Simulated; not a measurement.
# YAs (WC-type structure)

Level of theory: DFT, PBE, scalar-relativistic, no spin polarisation; plane waves to 420 eV with PAW datasets, Γ-centred 10×10×10 mesh, 0.05 eV Gaussian smearing. The datasets are the program's generated set soft_2.

```
CELL_PARAMETERS angstrom
4.01920 0.00000 0.00000
-2.00960 3.48073 0.00000
0.00000 0.00000 3.66206
ATOMIC_POSITIONS crystal
Y 0.00000 0.00000 0.00000
As 0.66667 0.33333 0.50000
```

The start was a prototype's sites filled with these elements. The Crystallography Open Database lists the compound in space group Fm-3m (rock salt), so this is a trial structure.

The run above is the reference. The same cell was run again with other input settings; several of them aren't fit for production, so the rows show the settings' effect and aren't properties of the material.

```tsv
keys changed	outcome	ΔE (meV/atom)	P (GPa)	gap on the mesh (eV)	cell moment (μB)	largest force component (eV/Å)	SCF iterations	rough core-seconds	new warnings
none (reference)	converged	0.0	0.0	metal	–	0.000	–	–	–
kpoints.mp_grid.grid: [10, 10, 10] → [5, 5, 5]	converged	18.7	0.0	0 (bands touch)	–	0.000	6	2.1	–
accuracy: "high"; basis.ecutwfc: 420 → "350 eV"; hamiltonian.dispersion: "d3bj"	converged	–	-2.6	metal	–	0.000	8	7	cutoff below recommended
hamiltonian.hubbard: {"sites": [{"species": "Y", "l": "d", "u_eff": 1.0}], "double_counting": "amf"}	converged	–	0.0	metal	–	0.000	8	10	filled band counts differ across k points
scf.n_extra_bands: 16	converged	0.0	0.0	metal	–	0.000	6	13	–
basis.xc_grid: 2; scf.occupations.method: "gaussian" → "cold"	converged	0.0	0.0	metal	–	0.000	6	9	–
```

These changes also left energy (to 0.1 meV/atom), pressure, gap, moment and forces as in the reference: scf.eigensolver.kind: "davidson".

ΔE is the energy with the smearing extrapolated to zero. It is left out where the change alters the Hamiltonian or the spin treatment. The varied runs start from atomic densities (corrected by the program's trained start where that serves), with the default search for lower states unless a row changes it.

Task: What happens with these changes: crystal.symmetry: {"detect": false}; scf.lower_state_search: "standard"; scf.occupations.width: 0.05 → null; scf.occupations.method: "gaussian" → "tetrahedron_uncorrected"?

Result: outcome converged, ΔE (meV/atom) 0.7, P (GPa) 0.0, gap on the mesh (eV) metal, largest force component (eV/Å) 0.000, SCF iterations 7, rough core-seconds 40, new warnings band table not solved further.

Changing scf.eigensolver.kind only steers the path to self-consistency, so the energy stays within 0.5 meV/atom.

The pair part of a dispersion correction pulls inward (a three-body part mostly pushes out), and in metals and ionic crystals with large ions it often overbinds.

1 further run (cut off, refused for memory, with changed atoms or starts, or in doubt) is left out.

Hardware used for the timed runs behind this: 2 threads of Arm Neoverse V1. The hosts were shared with other jobs. The program was a development build.
